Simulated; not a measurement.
# LaOs2: what a change of scf.occupations.width, scf.mixing.algorithm, scf.mixing.beta, scf.mixing.ndim does

All numbers are calculated (PBEsol, no spin polarisation, no spin-orbit coupling; PAW set soft_2, 420 eV, k-mesh 3×3×3), not measured. These are the settings of the reference run.

Cell:

```
cell
1.0
     0.0000    7.6599    0.0000
     7.6599    0.0000    0.0000
     0.0000    0.0000   -7.6599
La Os
8 16
Direct
  0.7500 0.2500 0.7500
  0.2500 0.7500 0.7500
  0.7500 0.7500 0.2500
  0.2500 0.2500 0.2500
  0.5000 0.0000 0.0000
  0.0000 0.5000 0.0000
  0.5000 0.5000 0.5000
  0.0000 0.0000 0.5000
  0.1250 0.6250 0.3750
  0.6250 0.1250 0.3750
  0.1250 0.1250 0.8750
  0.6250 0.6250 0.8750
  0.3750 0.6250 0.1250
  0.8750 0.1250 0.1250
  0.3750 0.1250 0.6250
  0.8750 0.6250 0.6250
  0.1250 0.8750 0.1250
  0.6250 0.3750 0.1250
  0.1250 0.3750 0.6250
  0.6250 0.8750 0.6250
  0.3750 0.8750 0.3750
  0.8750 0.3750 0.3750
  0.3750 0.3750 0.8750
  0.8750 0.8750 0.8750
```

The reference run of this cell is solved again as a single point with these keys changed:

| key | reference run | changed run |
| --- | --- | --- |
| scf.occupations.width | 0.05 | 0.025 |
| scf.mixing.algorithm | not typed | msr1 |
| scf.mixing.beta | not typed | 0.7 |
| scf.mixing.ndim | not typed | 2 |

Question: Does this change matter?

Answer: 

```
                                    quantity  reference run  changed run
energy, changed less reference (meV an atom)              0          0.1
                              pressure (GPa)            0.0          0.0
                        largest force (eV/Å)           0.00         0.00
                        gap on the mesh (eV)           0.00         0.00
```

The results hardly move, so these settings together matter little here. It took 9 iterations from the trained starting density.

Caveats: a single point, atoms not relaxed again.

Timing: 3 timed runs behind this (inputs of 6 to 24 atoms) took 5.8 to 12 s of wall time each, on 8 threads of Arm Neoverse V1. For example: PBEsol single point (24 atoms), 7.8 s; PBEsol cell relaxation (6 atoms), 12 s. Launch command: `dft run input.yaml --threads 8 --pin off --max-ram 14336MiB --backend cpu --events-out ev --progress --plain --runs-dir out`. This isn't a like-for-like benchmark. The hosts were shared, and the program was a development build.
